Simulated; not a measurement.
A generator proposed this cell of ZrTi3O8.

```
Zr Ti O
1.0
     3.31083   -3.31083    0.00000
     3.31083    3.31083    0.00000
     0.00000    0.00000    6.03076
Zr Ti O
1 3 8
Direct
  0.00000 0.00000 0.50000
  0.00000 0.00000 0.00000
  0.50000 0.50000 0.25000
  0.50000 0.50000 0.75000
  0.69504 0.30496 0.00000
  0.69504 0.30496 0.50000
  0.19504 0.19504 0.25000
  0.19504 0.19504 0.75000
  0.30496 0.69504 0.00000
  0.30496 0.69504 0.50000
  0.80496 0.80496 0.25000
  0.80496 0.80496 0.75000
```

Level of theory: DFT PBE, scalar-relativistic, plane waves, PAW. Cutoff 420 eV; k points 4×4×4 on the computed 12-atom cell (Γ-centred); Gaussian smearing, width 0.10 eV; collinear spin from starting moments 0.0 1.0 1.0 1.0 0.0 0.0 0.0 0.0 0.0 0.0 0.0 0.0 μB.

The zero of energy is the elements' standard structures at the same level (O₂ as a molecule); no fitted shifts are applied.

Question: Estimate its pressure, forces and energy as it stands.

Answer: The pressure is 7.1 GPa (the mean over three directions, positive in compression), the largest force is 2.68 eV/Å, and the energy is −3.03 eV/atom against the elements. The shortest distance is 1.99 Å.

Question: How much does it gain on relaxing, and where does it end?

Answer: Relaxing gains about 0.06 eV/atom in 10 ionic steps and ends at −3.086 eV/atom on the finer mesh. The symmetry stays Cmmm (No. 65). The volume per atom grows by 2.0 %, from 11.0 to 11.2 Å³. The shortest distance goes from 1.99 Å (Ti–O and Zr–O) to 1.95 Å (Ti–O). Conventional cell: a = 6.624 Å, b = 6.684 Å, c = 6.095 Å. Around Zr lie 6 O at 2.09–2.10 Å, 2 Ti at 3.05 Å, 4 O at 3.54 Å, 8 Ti at 3.66–3.69 Å and 4 O at 3.67 Å; Ti on a site of symmetry mmm is surrounded by 6 O at 1.95–2.05 Å and 2 Zr at 3.05 Å; O on a site of symmetry m2m is surrounded by 3 Ti at 1.97–2.05 Å; 3 more sites not described.

The last run used a 6×6×6 mesh for its 12-atom cell and Gaussian smearing of 0.02 eV. The relaxation can't lower the symmetry of the start. A later test with randomly moved atoms ended 4 meV/atom lower, in Cm at a loose tolerance, which is no clear verdict on its stability.

Wall times with 12 atoms in the input, where recorded: PBE single point, 13 s; PBE cell relaxation (2 runs), 33 to 52 s each. They ran on 4 threads of Arm Neoverse V1. Launch command: `dft run input.yaml --threads 4 --pin off --max-ram 8192MiB --backend cpu --events-out ev --progress --plain --runs-dir out`. This isn't a like-for-like benchmark. The hosts were shared, and the program was a development build.
